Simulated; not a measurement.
**Energy ranking of HfCl6 structures**

Computed with DFT PBE, scalar-relativistic, plane waves, PAW. Settings: cutoff 420 eV, Γ-centred meshes spaced at most about 0.3 Å⁻¹, and about 0.25 Å⁻¹ or finer for metals (2π included), Gaussian smearing. No spin polarisation.

Energies over the elements count from the elements' standard structures at the same level (Cl₂ as a molecule), with no fitted energy shifts.

Temperature and zero-point effects are left out. Only the structures computed here compete, so a lower one can exist. Weakly bound directions are ill-defined at this level, which has no dispersion term (P1, P2/c, P3m1, R-3, Pm-3m), and this can change margins and order among such cells. These runs have no spin–orbit coupling, which can matter for Hf. Kohn–Sham gaps at this level usually fall short of measured ones.

Invented guesses were relaxed alike, and ends that match in structure were merged. ΔE counts from the first row. Coordination counts Cl atoms around Hf (those within 1.25 times the shortest such distance or 1.15 times the sum of covalent radii, 1.27 where that leaves under three; the shortest distance is added where it exceeds 1.18 times the sum of covalent radii). The ends were matched against large subsets of the Crystallography Open Database and the Materials Project, so a missing match doesn't prove that a structure is unreported.

```csv
#,reached from,type and space group,atoms,Å³/atom,coordination,ΔE (meV/atom),gap on mesh (eV),in databases
1,"a relaxed cell, shaken at random and relaxed again",P1 (No. 1),14,40.5,Hf 6,0,2.54,no match
2,a cell proposed by chemical analogy,P2/c (No. 13),14,40.8,Hf 6,16,2.65,no match
3,random cell,P3m1 (No. 156),7,51.0,Hf 4,41,2.73,no match
4,WCl6 type (R-3),R-3 (No. 148),7,36.1,Hf 6,256,0.00,no match
5,CaB6 type (Pm-3m),Pm-3m (No. 221),7,49.5,Hf 24 from 5.1 Å,2219,0.00,no match
```

The lowest: Space group P1 (No. 1), triclinic, a = 6.310 Å, b = 8.335 Å, c = 11.127 Å, α = 86.1°, β = 76.4°, γ = 89.3°. Hf on its first site is surrounded by 2 Cl at 2.32 Å, 2 Cl at 2.49–2.50 Å and 2 Cl at 2.67–2.68 Å; Hf on its second site has 2 Cl at 2.32–2.33 Å, 2 Cl at 2.49 Å and 2 Cl at 2.66–2.68 Å; around Cl on its first site lies 1 Cl at 2.02 Å; Cl on its second site is surrounded by 1 Cl at 2.02 Å; around Cl on its third site lies 1 Cl at 2.01 Å; 9 more sites not described. Its energy over the elements is −1.348 eV/atom. A negative formation energy is needed for stability but isn't enough: competing phases decide. An observed structure of this formula, if there is one, may be missing.

```cif
data_structure
_symmetry_space_group_name_H-M 'P1'
_symmetry_Int_Tables_number 1
_cell_length_a 6.3105
_cell_length_b 8.3349
_cell_length_c 11.1268
_cell_angle_alpha 86.071
_cell_angle_beta 76.372
_cell_angle_gamma 89.311
_cell_volume 567.42
loop_
_atom_site_label
_atom_site_type_symbol
_atom_site_symmetry_multiplicity
_atom_site_Wyckoff_symbol
_atom_site_fract_x
_atom_site_fract_y
_atom_site_fract_z
_atom_site_occupancy
Hf1 Hf 1 a 0.74718 0.11941 0.00099 1
Hf2 Hf 1 a 0.24934 0.82643 0.00800 1
Cl1 Cl 1 a 0.89122 0.93819 0.50849 1
Cl2 Cl 1 a 0.68835 0.75302 0.50604 1
Cl3 Cl 1 a 0.20066 0.20254 0.53775 1
Cl4 Cl 1 a 0.22800 0.37937 0.40293 1
Cl5 Cl 1 a 0.67004 0.30499 0.85225 1
Cl6 Cl 1 a 0.82695 0.29381 0.13800 1
Cl7 Cl 1 a 0.12512 0.07254 0.87550 1
Cl8 Cl 1 a 0.37152 0.06323 0.12807 1
Cl9 Cl 1 a 0.33139 0.64087 0.15648 1
Cl10 Cl 1 a 0.17153 0.65083 0.87132 1
Cl11 Cl 1 a 0.87334 0.87238 0.13316 1
Cl12 Cl 1 a 0.62538 0.88240 0.88102 1
```

The second: Space group P2/c (No. 13), monoclinic, a = 11.027 Å, b = 8.074 Å, c = 6.558 Å, β = 101.6°. Around Hf lie 2 Cl at 2.32 Å, 2 Cl at 2.51 Å and 2 Cl at 2.66 Å; around Cl on a site of symmetry 2 lies 1 Cl at 2.00 Å; Cl on a second site of symmetry 2 has 1 Cl at 2.00 Å; around Cl on a site of symmetry 1 lies 1 Hf at 2.32 Å; 1 more site not described. Counting Cl atoms around Hf, the first and the second both have Hf 6. The first and the second both hold Cl–Cl pairs. Cells relaxed within their symmetry can be saddle points.

```
CELL_PARAMETERS angstrom
11.02742 0.00000 0.00000
0.00000 8.07444 0.00000
-1.32400 0.00000 6.42264
ATOMIC_POSITIONS crystal
Hf 0.00000 0.85496 0.75000
Hf 0.00000 0.14504 0.25000
Cl 0.50000 0.27880 0.25000
Cl 0.50000 0.52660 0.25000
Cl 0.50000 0.72120 0.75000
Cl 0.50000 0.47340 0.75000
Cl 0.85458 0.66948 0.57573
Cl 0.14542 0.66948 0.92427
Cl 0.87672 0.89916 0.02887
Cl 0.12328 0.89916 0.47113
Cl 0.14542 0.33052 0.42427
Cl 0.85458 0.33052 0.07573
Cl 0.12328 0.10084 0.97113
Cl 0.87672 0.10084 0.52887
```

Some types were kept out of the candidates beforehand, so the set may lack a known form.
